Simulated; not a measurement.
Levels of theory for HfO2 (1T monolayer)

All numbers come from a PAW code. These are computed values for a non-magnetic cell that may be hypothetical; none is a measurement.

Structure: HfO2 (1T monolayer), at its r2SCAN minimum. In-plane lattice: a = 3.232 Å, b = 3.232 Å, γ = 120.0°; thickness between the outer nuclei 1.92 Å. Around Hf lie 6 O at 2.10 Å; around O lie 3 Hf at 2.10 Å.

```xyz
3
Lattice="3.2321 0.0000 0.0000 -1.6161 2.7991 0.0000 0.0000 0.0000 29.2760" Properties=species:S:1:pos:R:3 pbc="T T F"
Hf    0.0000    0.0000    9.0000
O     0.0000    1.8661    9.9596
O     1.6161    0.9330    8.0404
```
The sheet repeats along a and b alone.

Relaxed lattice by functional, symmetry kept:

| functional | k mesh | a (Å) | thickness (Å) |
| --- | --- | --- | --- |
| PBE | 12×12×1 | 3.252 | 1.94 |
| r2SCAN | 12×12×1 | 3.232 | 1.92 |
| PBEsol | 12×12×1 | 3.219 | 1.93 |
| LDA | 12×12×1 | 3.196 | 1.91 |
| HSE06 | 6×6×1 | 3.238 | 1.90 |

Band edges at fixed r2SCAN geometry:

| level | k mesh | gap (eV) | kind | edges | least direct gap (eV) |
| --- | --- | --- | --- | --- | --- |
| LDA | 12×12×1 | 4.77 | indirect | K–Γ (0.50) → M | 4.99 |
| PBE | 12×12×1 | 4.93 | indirect | K–Γ (0.50) → M | 5.15 |
| PBE+SOC | 12×12×1 | 4.92 | indirect | K–Γ (0.50) → M | 5.14 |
| r2SCAN | 12×12×1 | 5.47 | indirect | K–Γ (0.50) → M | 5.69 |
| r2SCANh | 6×6×1 | 6.38 | indirect | K–Γ (0.50) → M | 6.61 |
| HSE06 | 6×6×1 | 6.61 | indirect | K–Γ (0.50) → M | 6.83 |
| HSE06+SOC | 6×6×1 | 6.60 | indirect | K–Γ (0.50) → M | 6.82 |
| PBE0 | 6×6×1 | 7.38 | indirect | K–Γ (0.50) → M | 7.60 |

PBE: smearing of 0.02 eV; the others have fixed occupations.
Wave cutoffs: 420 eV, 500 eV (r2SCAN, r2SCANh).
Points off the special ones are mesh points or PBE's searched band edges, reused at the other levels. Set aside, since their points miss a band edge that the other levels read or their mesh is too coarse: Hartree-Fock.

With HSE06 the valence top lies at K–Γ (0.50 of the way from K) and the conduction bottom at M, 6.61 eV higher; the smallest vertical gap, at Γ–M (0.60 of the way from Γ), is 6.83 eV. Spin-orbit coupling changes the PBE gap by -0.01 eV, to 4.92 eV. Spin-orbit coupling changes the HSE06 gap by -0.01 eV, to 6.60 eV.

r2SCAN covers 32 % of the step from PBE to HSE06. Spin-orbit coupling moves the least or the direct gap by up to 0.01 eV, so it can be left out where a tenth of an eV counts. All these functionals give a gap of the same kind, indirect.

Only the levels marked +SOC include spin-orbit coupling.

The meshes of the hybrids are coarse, so their gaps aren't converged to the digits shown.

Time and hardware: 13 timed runs behind this (inputs of 3 atoms) took 3.1 s to 2.3 min of wall time each (median 45 s), on 2 threads of AMD EPYC 7R13 (Zen 3), plus one NVIDIA H100 GPU for 10 of the runs. Among them: LDA single point, 3.1 s on 2 threads; r2SCAN single point, 8.1 s on 2 threads; LDA relaxation, 37 s on one NVIDIA H100 GPU, with 2 threads; PBEsol relaxation, 47 s on one NVIDIA H100 GPU, with 2 threads; r2SCANh single point, 67 s on one NVIDIA H100 GPU, with 2 threads; HSE06 relaxation, 2.3 min on one NVIDIA H100 GPU, with 2 threads. This isn't a like-for-like benchmark. The hosts were shared, and the program was a development build.
